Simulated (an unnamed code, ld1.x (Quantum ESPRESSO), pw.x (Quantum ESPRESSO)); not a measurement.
# Mn (Z = 25): does the PAW potential hold in the solid?

```json
{"Element": "Mn (Z = 25)", "Generator": "ld1.x (Quantum ESPRESSO) 7.5", "Type": "PAW", "Functional": "PBE", "Relativity": "scalar-relativistic", "Frozen core": "[Ar]", "Valence charge": "7", "Reference configuration": "3d5 4s2 4p0", "Partial waves": "4s (bound): rcut 2.20, rcutus 2.70 bohr; 4s channel at 0.15 Ry: rcut 2.20, rcutus 2.70 bohr; 4p (bound, empty): rcut 3.30, rcutus 4.00 bohr; 4p channel at 4.3 Ry: rcut 3.30, rcutus 4.00 bohr; 3d (bound): rcut 1.10, rcutus 1.45 bohr; 3d channel at 1.2 Ry: rcut 1.10, rcutus 1.45 bohr", "Local potential": "all-electron potential smoothed inside 3.75 bohr (lloc = -1)", "Core correction": "a·sin(br)/r model core inside 0.70 bohr", "Augmentation charge": "BESSEL, radius 1.00 bohr"}
```

Atomic tests: cutoffs needed: 50 Ry and 80 Ry (the cutoffs (Ry, on a coarse ladder) from which the occupation-weighted sum of valence levels, in a spherical-Bessel basis at the reference potential, stays within 10 and 1 mRy of its value at 400 Ry); ghost test: no extra level below or beside the all-electron valence levels (s, p, d, f tested) (spherical-Bessel basis up to 400 Ry, 20 bohr box); configuration tests: 1 of 7 tests not solved or not reliable.

Crystal test: fcc Mn in pw.x 7.5, no spin, 16³ k-points, Fermi–Dirac smearing 0.01 Ry, cutoffs 100/800 Ry. The reference is all-electron LAPW (unnamed code) with the same functional, mesh and smearing; V0 and B0 come from Birch–Murnaghan fits to the pressures at five volumes. Errors are pseudo minus all-electron; Δ is the rms difference of the E(V) curves that follow from these fits, minima aligned, over ±6 % about the mean V0. Mesh and smearing are coarse, so the numbers serve the comparison and aren't converged zero-temperature values; the lattice is a test structure that the element need not adopt. Spin polarisation and strong correlation are left out, which matters for this element.

All-electron: a0 = 3.506 Å (V0 = 10.77 Å³/atom), B0 = 276.5 GPa.

Task: How far does the potential miss the all-electron equation of state?

Result: mean pressure error (GPa): +31.44. The pressure does not cross zero within the volumes sampled, so no fit is given. The largest radius (4.00 bohr) exceeds half the bond length (2.34 bohr), so the spheres overlap, which is one possible source of error among others. This is a poor potential for the solid. Atomic configuration tests: 1 of 7 tests not solved or not reliable.

| V (Å³/atom) | P all-electron (GPa) | P pseudo (GPa) |
| --- | --- | --- |
| 10.233 | 15.96 | 55.59 |
| 10.503 | 7.46 | 42.59 |
| 10.772 | 0.05 | 31.09 |
| 11.041 | -6.42 | 20.94 |
| 11.311 | -12.07 | 11.96 |

Task: At the middle volume, how do free energy and pressure move when the wave cutoff is lowered (ecutrho held at 800 Ry)?

Result:

| cutoff (Ry) | shift of F (meV/atom) | shift of P (GPa) |
| --- | --- | --- |
| 45 | +151.2 | -18.21 |
| 60 | +45.4 | -0.81 |
| 80 | +3.6 | -0.62 |

The run at the middle volume (145 k-points, 8 iterations) took about 28 s on one core of a shared host (Neoverse-V1, 32 threads, 247 GiB, load 23).
